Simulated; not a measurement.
Crystal: SnS.

```xyz
2
Lattice="3.6632 0.0000 0.0000 0.0000 3.6632 0.0000 0.0000 0.0000 3.6632" Properties=species:S:1:pos:R:3 pbc="T T T"
Sn    0.0000    0.0000    0.0000
S     1.8316    1.8316    1.8316
```

The cell was built by a generator and needn't be a form met in nature.

| Quantity | Value |
| --- | --- |
| Program | unnamed code |
| Task | relaxation of cell and atoms |
| Functional | LDA |
| Potentials or basis | built-in PAW |
| Cutoff | 420 eV (not typed: the program's choice for these potentials) |
| k mesh | 7 × 7 × 7 |
| Occupations | fermi-dirac, width 0.05 eV |
| Spin | no spin polarisation |

At the start: volume 24.58 Å³/atom.

Problem. Where does the relaxation end?

Solution. It ends after 5 steps and the volume is 20.66 Å³/atom (-15.9 %); space group Pm-3m (No. 221, to 0.05 Å).

The path:
| step | energy change (eV) | largest force (eV/Å) | volume (Å³) |
| --- | --- | --- | --- |
| 1 | 0.0000 | 0.0000 | 49.16 |
| 2 | -0.2425 | 0.0000 | 42.31 |
| 3 | -0.2472 | 0.0000 | 41.14 |
| 4 | -0.2473 | 0.0000 | 41.32 |
| 5 | -0.2462 | 0.0000 | 41.32 |

Final structure:
```yaml
crystal:
  lattice:
    - [3.45720, 0.00000, 0.00000]
    - [0.00000, 3.45720, 0.00000]
    - [0.00000, 0.00000, 3.45720]
  atoms:
    - { symbol: Sn, position: [0.00000, 0.00000, 0.00000] }
    - { symbol: S, position: [0.50000, 0.50000, 0.50000] }
```

Caveat: the volume moved by over 15 %; the plane-wave basis is chosen anew once the cell has moved, so the energies of steps on either side of that aren't comparable; the PAW data sets come from PBE, with cores solved anew for the run's functional, which leaves a small shift of forces and pressure.

The LDA cell relaxation behind this (2 atoms in its input) took 3.2 s (wall time) on 2 threads of Arm Neoverse V1, with a peak memory of 0.3 GiB. The command was `dft run input.yaml --threads 2 --pin off --max-ram 5632MiB --backend cpu --events-out ev --progress --plain --runs-dir out`. The host was shared with other jobs. The program was a development build.
